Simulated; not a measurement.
Pressure against volume in Mg₄S

The cell was found from a proposed guess, not taken from experiment.

Level of theory: DFT PBE, scalar-relativistic, plane waves, PAW. Plane waves to 420 eV, a 12×12×2 mesh through Γ for the 10-atom cell and 0.10 eV Gaussian smearing; no spin polarisation.

```cif
data_structure
_symmetry_space_group_name_H-M 'P-3m1'
_symmetry_Int_Tables_number 164
_cell_length_a 3.5007
_cell_length_b 3.5007
_cell_length_c 21.1796
_cell_angle_alpha 90.000
_cell_angle_beta 90.000
_cell_angle_gamma 120.000
_cell_volume 224.78
loop_
_atom_site_label
_atom_site_type_symbol
_atom_site_symmetry_multiplicity
_atom_site_Wyckoff_symbol
_atom_site_fract_x
_atom_site_fract_y
_atom_site_fract_z
_atom_site_occupancy
Mg1 Mg 2 c 0.00000 0.00000 0.73513 1
Mg2 Mg 2 d 0.66667 0.33333 0.61795 1
Mg3 Mg 1 a 0.00000 0.00000 0.00000 1
Mg4 Mg 2 d 0.66667 0.33333 0.14712 1
Mg5 Mg 1 b 0.00000 0.00000 0.50000 1
S1 S 2 d 0.33333 0.66667 0.07358 1
```

The cell was set to several volumes, with shape and atoms relaxed at each where symmetry leaves them free. Pressure is positive in compression, and energies count from the lowest row. No row has a gap on its mesh.

```tsv
row	V (Å³/atom)	P (GPa)	ΔE (meV/atom)
1	19.781	6.43	48.4
2	20.455	4.42	25.6
3	21.129	?	?
4	21.804	1.23	2.5
5	22.478	-0.03	0.0
6	23.152	-1.13	2.5
7	23.827	-2.07	9.3
8	24.726	-3.11	23.9
```

Problem. Find B = −V·ΔP/ΔV from rows 4 and 6 and from rows 1 and 2, and from the two its slope B′ and its value B0 at zero pressure.

Solution. Rows 4 and 6 give −(21.804 + 23.152)/2 × (-1.13 − (1.23))/(23.152 − 21.804) = 39.4 GPa at a mean pressure of 0.05 GPa. Rows 1 and 2 give −(19.781 + 20.455)/2 × (4.42 − (6.43))/(20.455 − 19.781) = 60.0 GPa at a mean pressure of 5.42 GPa. So B′ = (60.0 − 39.4)/(5.42 − (0.05)) = 3.84 and B0 = 39.4 − 3.84 × (0.05) = 39.2 GPa. A third-order Birch–Murnaghan fit to all the energies gives B0 = 39.3 GPa and B′ = 4.0.

Problem. Estimate the pressure and energy of row 3.

Solution. From row 5, V0 = 22.478 × (1 + (-0.03)/39.2) = 22.461 Å³/atom. Murnaghan's form P = (B0/B′)·[(V0/V)^B′ − 1] gives (39.2/3.84) × [(22.461/21.129)^3.84 − 1] = 2.70 GPa; the computed pressure is 2.71 GPa, so the estimate is off by -0.01 GPa. The work of compression from row 4, with the mean of the two pressures, gives ΔE = 2.5 + (2.70 + 1.23)/2 × (21.804 − 21.129)/160.2 × 1000 = 10.8 meV/atom (1 eV/Å³ = 160.2 GPa); the computed value is 10.7 meV/atom.

All volumes keep the k mesh of the relaxed cell. A later test with randomly moved atoms ended 3 meV/atom higher, in P-3m1 at a loose tolerance, which is no clear verdict on its stability.

Wall-clock times with 10 atoms in the input, where recorded: PBE cell relaxation (2 runs), 35 s to 3.7 min each; PBE fixed-volume relaxation (7 runs), 2.7 to 3.5 min each. They ran on one thread of AMD EPYC (Zen 3). Launch command: `dft run input.yaml --threads 1 --pin off --max-ram 2560MiB --backend cpu --events-out ev --progress --plain --runs-dir out`. This isn't a like-for-like benchmark. The hosts were shared with other jobs. The program was a development build.
